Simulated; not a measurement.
**Si (diamond type): a single-point run**

Aim: a sound single-point run of Si (diamond type). The structure is shown as the input types it.

Method: Kohn-Sham DFT, with the functional, basis and potentials that each input names (as first typed).

1 further run of the same task is left out (set aside as unsound or not needed).

**1. The structure to begin with**

Symmetry: Fd-3m, No. 227, cubic system. The conventional cell has a = 5.470 Å, b = 5.470 Å, c = 5.470 Å, α = 90.00°, β = 90.00°, γ = 90.00°. Si (site symmetry -43m) has 4 Si at 2.37 Å as nearest neighbours.

As a file:

```
CELL_PARAMETERS angstrom
0.00000 2.73492 2.73492
2.73492 0.00000 2.73492
2.73492 2.73492 0.00000
ATOMIC_POSITIONS crystal
Si 0.00000 0.00000 0.00000
Si 0.25000 0.25000 0.25000
```

**2. The calculation**

input.yaml

```yaml
crystal:
  lattice:
    - [0.0, 2.7349159646, 2.7349159646]
    - [2.7349159646, 0.0, 2.7349159646]
    - [2.7349159646, 2.7349159646, 0.0]
  atoms:
    - { symbol: Si, position: [0.0, 0.0, 0.0] }
    - { symbol: Si, position: [0.25, 0.25, 0.25] }
kpoints:
  mp_grid: { grid: [10, 10, 10] }
scf:
  occupations: { method: fermi_dirac, width: 0.05 }
  max_iter: 50
hamiltonian:
  xc: pbe
  pseudopotentials: { kind: paw }
  hubbard: { sites: [{ species: Si, l: p, u_eff: 40.0 }] }
output:
  forces: true
  stress: true
  eigenvalues: true
  efg: { contact_densities: true }
```

Command:

```
$ dft run input.yaml --threads 1 --pin off --max-ram 2048MiB --backend cpu --events-out ev --progress --plain --runs-dir out
```

**Question.** How will this run end, and is anything wrong with its input?

This run ends as converged, with warnings (filled band counts differ across k points). It gives a pressure of 15 GPa, which is large; a structure far from rest gives such values too, whatever the setting.

Look at the input: hamiltonian.hubbard.sites is [{species: Si, l: p, u_eff: 40.0}]. The Hubbard parameter is far from any physical value.

To check: delete hamiltonian.hubbard.sites.

Time and hardware: of two timed runs behind this (inputs of 2 atoms), the shorter needed 1.7 s of wall time and the longer 2.5 s, on one thread of Arm Neoverse V1. The hosts were shared, and the program was a development build.
